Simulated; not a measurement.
input.yaml

```yaml
crystal:
  lattice:
    - [4.5777315684, 0.0, 0.0]
    - [-2.2888657842, 3.9644318299, 0.0]
    - [0.0, 0.0, 2.7438499571]
  atoms:
    - { symbol: Ag, position: [0.0, 0.0, 0.0] }
    - { symbol: Ag, position: [0.3333333333, 0.6666666667, 0.5] }
    - { symbol: Ag, position: [0.6666666667, 0.3333333333, 0.5] }
hamiltonian:
  xc: revpbe
  pseudopotentials:
    kind: paw
    paw:
      Ag: "pseudopotentials/Ag.paw"
basis:
  ecutwfc: 420
  fft_grid_basis: typed
kpoints:
  mp_grid: { grid: [9, 9, 12], shift: [0, 0, 0] }
magnetization:
  spin_polarized: false
scf:
  occupations: { method: fermi_dirac, width: 0.1 }
  lower_state_search: "off"
output:
  stress: true
```

and its output:

```
Engine: dft, x86_64-unknown-linux-gnu
Pseudopotentials: kind: paw
Pseudopotential: Ag, paw, valence charge 19, recommended cutoff 420 eV (normal) 
Functional definition: revPBE
  parameter kappa = 1.245
  parameter beta = 0.06672455060314922
  exchange = pbe_x(kappa = kappa, mu = beta*pi^2/3)
  correlation = pbe_c(beta = beta)
Crystal: 3 atoms, lattice volume = 49.796 Å³
Basis set: ecut = 420 eV, 963 PW (Γ)
Bands: 33, of which v1, the nominal top of the filled ones, is band 29 counted from 1 (28 counted from 0)
Symmetry: 24 space group operations
Space group: P6/mmm (ITA 191), of the structure as read, at distance tolerance 3.7e-5 Å
k-points: 84 of 972
Non-local potential: Ag, projectors of the file, l = 0: 3, l = 1: 2, l = 2: 2, l = 3: 1
PAW form: soft (Blöchl's): semilocal exchange-correlation on the pseudo side does not see the compensation charge
PAW frozen core: Ag, regenerated for the run's functional, and the local potential with it (the file was generated under x = pbe(κ = 0.804, μ = 0.2195149727645171), c = pbe(β = 0.06672455060314922))
PAW one-centre angular grid: Ag, 590 points (default); XC on 64 Gauss nodes
Initial density: superposition of atomic densities (neutral atoms: chi_scale 0, normalization atom), corrected by the library's trained network
Initial wavefunctions: pseudopotential atomic-orbital guess
Functional: x = revpbe(κ = 1.245, μ = 0.2195149727645171), c = pbe(β = 0.06672455060314922)
SCF iter   1: F=—  HF=-22788.297275 eV  |F-HF|=—  |Δ(HF+E_count)|=         —  Δρ=4.17e-3  dr2=8.14e-3  ethr=1.77e-3  ⟨swp⟩=4.8  Hψ=8933  notcnv=0
SCF iter   2: F=—  HF=-22788.296772 eV  |F-HF|=—  |Δ(HF+E_count)|=   5.03e-4  Δρ=1.52e-3  dr2=9.76e-4  ethr=1.43e-5  ⟨swp⟩=2.2  Hψ=4595  notcnv=0
SCF iter   3: F=—  HF=-22788.296754 eV  |F-HF|=—  |Δ(HF+E_count)|=   1.81e-5  Δρ=6.10e-4  dr2=1.43e-4  ethr=1.71e-6  ⟨swp⟩=2.6  Hψ=3974  notcnv=0
SCF iter   4: F=—  HF=-22788.296761 eV  |F-HF|=—  |Δ(HF+E_count)|=   7.16e-6  Δρ=1.13e-4  dr2=6.21e-6  ethr=2.50e-7  ⟨swp⟩=2.1  Hψ=4161  notcnv=0
SCF iter   5: F=—  HF=-22788.296749 eV  |F-HF|=—  |Δ(HF+E_count)|=   1.25e-5  Δρ=4.66e-5  dr2=1.65e-6  ethr=1.09e-8  ⟨swp⟩=2.0  Hψ=4985  notcnv=0
SCF iter   6: F=—  HF=-22788.296748 eV  |F-HF|=—  |Δ(HF+E_count)|=   3.33e-7  Δρ=1.71e-5  dr2=1.59e-7  ethr=2.89e-9  ⟨swp⟩=2.4  Hψ=4229  notcnv=0
SCF iter   7: F=-22788.296748 eV  HF=-22788.296748 eV  |F-HF|=4.51e-10  |Δ(HF+E_count)|=   1.28e-8  Δρ=3.97e-6  dr2=7.46e-9  ethr=1.75e-10  ⟨swp⟩=4.0  Hψ=9202  notcnv=0
SCF 1 converged in 7 iterations: F = -22788.296748 eV  dr2 = 7.46e-9
SCF converged after 7 iterations
Free energy (F): -22788.296748 eV
Harris-Foulkes:  -22788.296748 eV  (|F-HF|=4.51e-10)
Internal energy: -22788.271425 eV  (E = F + TS)
E sigma→0 (E₀):  -22788.284087 eV
Entropy (-TS):   -0.025323 eV (-8.441 meV/atom)
Fermi energy:    18.156184 eV
--- Per-component energies (eV) ---
  E_band       = -667.053901
  E_kinetic    = 1585.069628
  E_local      = -6482.357737  (includes V_loc(G=0)·N_el)
  E_nonlocal   = 237.417547
  E_hartree    = 2966.388567
  E_xc         = -556.697126
  E_vxc        = -706.741346  (∫ρ·V_xc dr)
  E_paw        = -11722.702514  (= ΣΔE_a)
  E_vpaw       = -1233.225705  (= ΣTr[D̂ρ^β])
  E_aug_tail   = 0.000977  (compensation charges beyond the density's cutoff)
  E_ewald      = -8815.152389
  E_core_change = -0.238378  (= ΣΔE_core)
  E_smearing   = -0.025323  (= −TS)
  E_closure    = 0.000000  (closes the sum)
  Σ components = -22788.296748   (vs F -22788.296748, Δ=0.00e0)
--- Stress (GPa, compression-positive) ---
       14.159547       0.000000      -0.000000
        0.000000      14.159547      -0.000000
       -0.000000      -0.000000      12.828504
  P = ⅓ Tr σ = 13.7159 GPa (137.159 kbar)
```

Cost: the revPBE equation of state behind this (3 atoms in its input) took 1.7 s of wall time on 2 threads (processor not recorded). The program was a development build.
